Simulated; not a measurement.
# SnGe₅O₆ (Cmm2) at 2 levels of theory

One geometry, relaxed with PBE; plane waves with PAW potentials, scalar-relativistic. No spin polarisation. Gaps are the least over mesh and band path; pressure is positive in compression.

```
Sn Ge O
1.0
     2.59179   -7.77580    0.00000
     2.59179    7.77580    0.00000
     0.00000    0.00000    4.69855
Sn Ge O
1 5 6
Cartesian
  0.0000 0.0000 1.2520
  2.5918 2.6211 0.9962
  2.5918 -2.6211 0.9962
  2.5918 0.0000 3.6870
  2.5918 -5.2027 3.6432
  2.5918 5.2027 3.6432
  1.3192 1.3240 4.6943
  1.2959 -3.8879 4.6460
  3.8643 -1.3240 4.6943
  1.3192 -1.3240 4.6943
  3.8643 1.3240 4.6943
  1.2959 3.8879 4.6460
```

```json
{"level": "PBE", "cutoff (eV)": "420", "k mesh": "6×6×6", "gap (eV)": "1.12", "pressure (GPa)": "0.0"}
```

Question: What comes out on the same cell with r2SCAN?

Answer:
| level | cutoff (eV) | k mesh | gap (eV) | pressure (GPa) |
| --- | --- | --- | --- | --- |
| r2SCAN | 500 | 6×6×6 | 1.35 | -4.6 |

The cell holds layers, chains or molecules and no dispersion correction was added, so their binding is poorly described.

It was reached by relaxing an invented guess, and it needn't be the stable form of this composition.

Wall-clock times with 12 atoms in the input, where recorded: PBE single point, 13 min; PBE cell relaxation, 21 min; r2SCAN single point, 22 min. They ran on one thread of Intel Xeon at 2.5 GHz (Skylake/Cascade Lake). The times give a sense of scale, and aren't a controlled comparison. The hosts were shared with other jobs. The program was a development build.
